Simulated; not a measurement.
Calculated with an electronic-structure code: RbGeBr3, relaxation

Run with:

```bash
dft run input.yaml --threads 2 --pin off --max-ram 3584MiB --backend cpu --events-out ev --progress --plain --runs-dir out
```

The input file (plane waves):

```yaml
crystal:
  lattice:
    - [8.332326, 0.0, 0.0]
    - [0.0, 7.240194, 0.0]
    - [-1.702087, 0.0, 5.805643]
  atoms:
    - { symbol: Ge, position: [0.1205, 0.25, 0.0738] }
    - { symbol: Ge, position: [0.8795, 0.75, 0.9262] }
    - { symbol: Br, position: [0.1256, 0.25, 0.6761] }
    - { symbol: Br, position: [0.8744, 0.75, 0.3239] }
    - { symbol: Br, position: [0.3233, 0.0062, 0.1878] }
    - { symbol: Br, position: [0.6767, 0.5062, 0.8122] }
    - { symbol: Br, position: [0.6767, 0.9938, 0.8122] }
    - { symbol: Br, position: [0.3233, 0.4938, 0.1878] }
    - { symbol: Rb, position: [0.7057, 0.25, 0.3257] }
    - { symbol: Rb, position: [0.2943, 0.75, 0.6743] }
  symmetry: { tolerance: 0.0003 }
kpoints:
  mp_grid: { grid: [3, 4, 4], shift: [0, 0, 0] }
magnetization:
  spin_polarized: false
scf:
  occupations: { method: cold, width: 0.0381 }
  lower_state_search: "off"
hamiltonian:
  pseudopotentials: { kind: paw }
  xc: r2scan
basis:
  ecutwfc: 500
  fft_grid_basis: typed
relax:
  max_steps: 80
  cell: { p_target: 0.0 }
  f_tol: 0.03
output:
  forces: true
  stress: true
  eigenvalues: true
  bader: true
  populations: true
  elf: true
  write_potential: true
  volumetric_format: npy
  dos:
    e_range: [-12, 8]
    de: 0.05
    projected: { site_lists: { Br: [Br], Ge: [Ge], Rb: [Rb] } }
  write_density: true
checkpoint:
  read: saved_state
```

Origin of the cell: a known structure type with other elements, at an estimated volume, so it need not be a known compound.

The saved state is a converged single point of the same cell.

Steps («new basis» is an SCF on plane waves selected anew at the same cell):

```tsv
step	ΔF (meV/atom)	max force component (eV/Å)	P (GPa)	volume (Å³)	SCF iterations	step was
1	0.0	0.871	1.80	350.24	5	accepted
2	-15.0	0.150	0.00	359.09	7	accepted
3	-18.1	0.020	-0.01	361.52	6	accepted
4	-18.4	0.026	-0.01	361.74	7	accepted
5	-18.6	0.034	-0.01	361.44	7	accepted
6	-18.7	0.026	-0.01	360.76	6	accepted
7	-18.7	0.009	0.00	360.06	8	accepted
8	-18.9	0.009	0.00	360.06	5	new basis
```

Step 1, with forces in eV/Å:

```xyz
10
Lattice="8.332 0.000 0.000 0.000 7.240 0.000 -1.702 0.000 5.806" Properties=species:S:1:pos:R:3:forces:R:3 pbc="T T T" step=1
Ge    0.878    1.810    0.428   -0.871    0.000    0.184
Ge    5.752    5.430    5.377    0.871    0.000   -0.184
Br   -0.104    1.810    3.925    0.116    0.000   -0.671
Br    6.734    5.430    1.880   -0.116    0.000    0.671
Br    2.374    0.045    1.090    0.367   -0.587    0.248
Br    4.256    3.665    4.715   -0.367   -0.587   -0.248
Br    4.256    7.195    4.715   -0.367    0.587   -0.248
Br    2.374    3.575    1.090    0.367    0.587    0.248
Rb    5.326    1.810    1.891    0.081    0.000   -0.014
Rb    1.304    5.430    3.915   -0.081    0.000    0.014
```

Step 2, with forces in eV/Å:

```xyz
10
Lattice="8.306 0.000 0.024 0.000 7.336 0.000 -1.680 0.000 5.888" Properties=species:S:1:pos:R:3:forces:R:3 pbc="T T T" step=2
Ge    0.935    1.834    0.446   -0.105    0.000    0.058
Ge    5.691    5.502    5.466    0.105    0.000   -0.058
Br   -0.085    1.834    3.924    0.081    0.000    0.075
Br    6.712    5.502    1.989   -0.081    0.000   -0.075
Br    2.402   -0.037    1.182   -0.011    0.150   -0.105
Br    4.224    3.631    4.731    0.011    0.150    0.105
Br    4.224    7.373    4.731    0.011   -0.150    0.105
Br    2.402    3.705    1.182   -0.011   -0.150   -0.105
Rb    5.354    1.834    1.886    0.010    0.000   -0.015
Rb    1.272    5.502    4.027   -0.010    0.000    0.015
```

Step 3, with forces in eV/Å:

```xyz
10
Lattice="8.300 0.000 0.019 0.000 7.385 0.000 -1.682 0.000 5.894" Properties=species:S:1:pos:R:3:forces:R:3 pbc="T T T" step=3
Ge    0.873    1.846    0.426    0.007    0.000   -0.009
Ge    5.745    5.539    5.487   -0.007    0.000    0.009
Br   -0.081    1.846    3.932    0.006    0.000    0.017
Br    6.699    5.539    1.982   -0.006    0.000   -0.017
Br    2.379    0.003    1.134   -0.020    0.006   -0.010
Br    4.239    3.695    4.780    0.020    0.006    0.010
Br    4.239    7.382    4.780    0.020   -0.006    0.010
Br    2.379    3.689    1.134   -0.020   -0.006   -0.010
Rb    5.339    1.846    1.907   -0.003    0.000   -0.001
Rb    1.278    5.539    4.006    0.003    0.000    0.001
```

Step 4, with forces in eV/Å:

```xyz
10
Lattice="8.272 0.000 0.012 0.000 7.408 0.000 -1.681 0.000 5.901" Properties=species:S:1:pos:R:3:forces:R:3 pbc="T T T" step=4
Ge    0.852    1.852    0.418   -0.002    0.000   -0.026
Ge    5.739    5.556    5.495    0.002    0.000    0.026
Br   -0.086    1.852    3.935    0.001    0.000    0.012
Br    6.676    5.556    1.978   -0.001    0.000   -0.012
Br    2.353    0.005    1.122   -0.003   -0.008    0.008
Br    4.237    3.709    4.791    0.003   -0.008   -0.008
Br    4.237    7.402    4.791    0.003    0.008   -0.008
Br    2.353    3.699    1.122   -0.003    0.008    0.008
Rb    5.313    1.852    1.906   -0.006    0.000   -0.001
Rb    1.278    5.556    4.007    0.006    0.000    0.001
```

Step 5, with forces in eV/Å:

```xyz
10
Lattice="8.221 0.000 0.003 0.000 7.443 0.000 -1.678 0.000 5.906" Properties=species:S:1:pos:R:3:forces:R:3 pbc="T T T" step=5
Ge    0.828    1.861    0.405   -0.009    0.000   -0.034
Ge    5.715    5.582    5.503    0.009    0.000    0.034
Br   -0.086    1.861    3.936    0.001    0.000    0.013
Br    6.630    5.582    1.973   -0.001    0.000   -0.013
Br    2.322    0.007    1.116    0.009   -0.011    0.014
Br    4.222    3.729    4.793   -0.009   -0.011   -0.014
Br    4.222    7.436    4.793   -0.009    0.011   -0.014
Br    2.322    3.714    1.116    0.009    0.011    0.014
Rb    5.269    1.861    1.898   -0.007    0.000   -0.002
Rb    1.274    5.582    4.011    0.007    0.000    0.002
```

Step 6, with forces in eV/Å:

```xyz
10
Lattice="8.188 0.000 -0.004 0.000 7.459 0.000 -1.675 0.000 5.908" Properties=species:S:1:pos:R:3:forces:R:3 pbc="T T T" step=6
Ge    0.818    1.865    0.397   -0.008    0.000   -0.026
Ge    5.694    5.594    5.507    0.008    0.000    0.026
Br   -0.082    1.865    3.935    0.003    0.000    0.011
Br    6.594    5.594    1.968   -0.003    0.000   -0.011
Br    2.306    0.007    1.116    0.007   -0.006    0.010
Br    4.206    3.736    4.788   -0.007   -0.006   -0.010
Br    4.206    7.452    4.788   -0.007    0.006   -0.010
Br    2.306    3.723    1.116    0.007    0.006    0.010
Rb    5.242    1.865    1.890   -0.003    0.000   -0.001
Rb    1.271    5.594    4.014    0.003    0.000    0.001
```

Step 8, with forces in eV/Å:

```xyz
10
Lattice="8.170 0.000 -0.010 0.000 7.461 0.000 -1.676 0.000 5.909" Properties=species:S:1:pos:R:3:forces:R:3 pbc="T T T" step=8
Ge    0.813    1.865    0.389   -0.001    0.000   -0.009
Ge    5.680    5.596    5.511    0.001    0.000    0.009
Br   -0.075    1.865    3.935    0.003    0.000    0.004
Br    6.568    5.596    1.964   -0.003    0.000   -0.004
Br    2.298    0.006    1.117    0.001   -0.001    0.003
Br    4.196    3.736    4.782   -0.001   -0.001   -0.003
Br    4.196    7.455    4.782   -0.001    0.001   -0.003
Br    2.298    3.724    1.117    0.001    0.001    0.003
Rb    5.227    1.865    1.883    0.001    0.000    0.000
Rb    1.267    5.596    4.017   -0.001    0.000    0.000
```

| Quantity | Value |
| --- | --- |
| Free energy lowered by | 18.9 meV/atom |
| Volume change | 2.80 % |
| Final pressure | 0.00 GPa |
| Relaxation steps listed | 8 |
| Gap on the mesh | 3.50 eV |

Caveats: the relaxation held the start's symmetry, so the end may be a saddle point.

The run took 4.9 min on 2 threads of Arm Neoverse V2, with other jobs on the host, peak memory 1.4 GiB, from a saved density.
